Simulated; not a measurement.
# Energy ranking of AlAs5 structures

The calculation used DFT PBE, scalar-relativistic, plane waves, PAW. All cells share a 420 eV cutoff and Γ-centred k meshes spaced at most about 0.3 Å⁻¹ (about 0.25 or finer for metals, 2π included). No spin polarisation.

Energies over the elements count from the elements' standard structures at the same level, with no fitted energy shifts.

These are static total energies at zero pressure. The comparison covers the computed candidates alone. No dispersion correction is applied, so the spacing and binding between layers, chains or molecules are poorly described (P-3m1 at 24.0 Å³/atom, P3m1), and this can change margins and order among such cells. The reference form of As is held partly by dispersion forces, which this level lacks.

Invented guesses were relaxed alike, and ends that match in structure were merged. ΔE counts from the first row. Coordination counts As atoms around Al (those within 1.25 times the shortest such distance or 1.15 times the sum of covalent radii; a plus sign parts nearer from farther groups; the shortest distance is added where it is long for a bond). The ends were matched against large subsets of the Crystallography Open Database and the Materials Project, so a missing match doesn't prove that a structure is unreported.

```
 #                         reached from     type and space group  atoms  Å³/atom        coordination  ΔE (meV/atom)  gap on mesh (eV)  in databases
 1  a cell proposed by chemical analogy          P-3m1 (No. 164)     12     24.0              Al 3+1              0              0.00      no match
 2  a cell proposed by chemical analogy           P3m1 (No. 156)      6     24.1              Al 3+1             56              0.00      no match
 3                          random cell          P-6m2 (No. 187)      6     24.4                Al 5            170              0.00      no match
 4                          random cell          P-3m1 (No. 164)      6     23.2                Al 6            188              0.00      no match
 5                          random cell         P6/mmm (No. 191)      6     19.4                Al 8            241              0.00      no match
 6                          random cell         I4/mmm (No. 139)      6     21.4                Al 8            334              0.00      no match
 7                   Mg5Sn type (P-62m)          P-62m (No. 189)      6     19.6    Al 12 from 2.9 Å            413              0.00      no match
 8                  RbAu5 type (P6/mmm)  CaCu5, P6/mmm (No. 191)      6     21.3  Al 6+12 from 3.1 Å            595              0.00      no match
 9                   TmCu5 type (F-43m)          F-43m (No. 216)      6     20.3    Al 16 from 3.3 Å            615              0.00      no match
10                          random cell         P4/mmm (No. 123)      6     26.7     Al 8 from 3.4 Å            711              0.00      no match
```

The lowest: Space group P-3m1 (No. 164), trigonal, a = 3.873 Å, c = 22.139 Å. Around Al lie 3 As at 2.42 Å, 1 As at 2.69 Å and 3 Al at 2.85 Å; As on its first site has 3 As at 2.57 Å; As on its second site has 3 As at 2.57 Å; As on its third site is surrounded by 3 Al at 2.42 Å and 1 Al at 2.69 Å; As on its fourth site is surrounded by 3 As at 2.58 Å; 1 more site not described. Its energy over the elements is −0.08 eV/atom. Whether it is stable depends on the other phases of the system, which aren't compared here. An observed structure of this formula, if there is one, may be missing.

```
Al As
1.0
     3.87332    0.00000    0.00000
    -1.93666    3.35439    0.00000
     0.00000    0.00000   22.13942
Al As
2 10
Cartesian
  0.0000 2.2363 0.8812
  1.9367 1.1181 21.2583
  0.0000 0.0000 8.6752
  0.0000 2.2363 9.9433
  0.0000 0.0000 13.4642
  1.9367 1.1181 12.1961
  1.9367 1.1181 1.8093
  0.0000 2.2363 5.1361
  0.0000 2.2363 20.3301
  1.9367 1.1181 17.0033
  0.0000 2.2363 15.7147
  1.9367 1.1181 6.4247
```

The second: Space group P3m1 (No. 156), trigonal, a = 3.861 Å, c = 11.189 Å. Around Al lie 3 As at 2.39 Å and 1 As at 2.61 Å; As on its first site has 3 Al at 2.39 Å; As on its second site has 3 As at 2.56 Å and 1 Al at 2.61 Å; As on its third site has 3 As at 2.56 Å; 2 more sites not described. Counting As atoms around Al, the first and the second both have Al 3+1. The first and the second both hold As–As nets. Cells relaxed within their symmetry can be saddle points. Some types were kept out of the candidates beforehand, so the set may lack a known form.
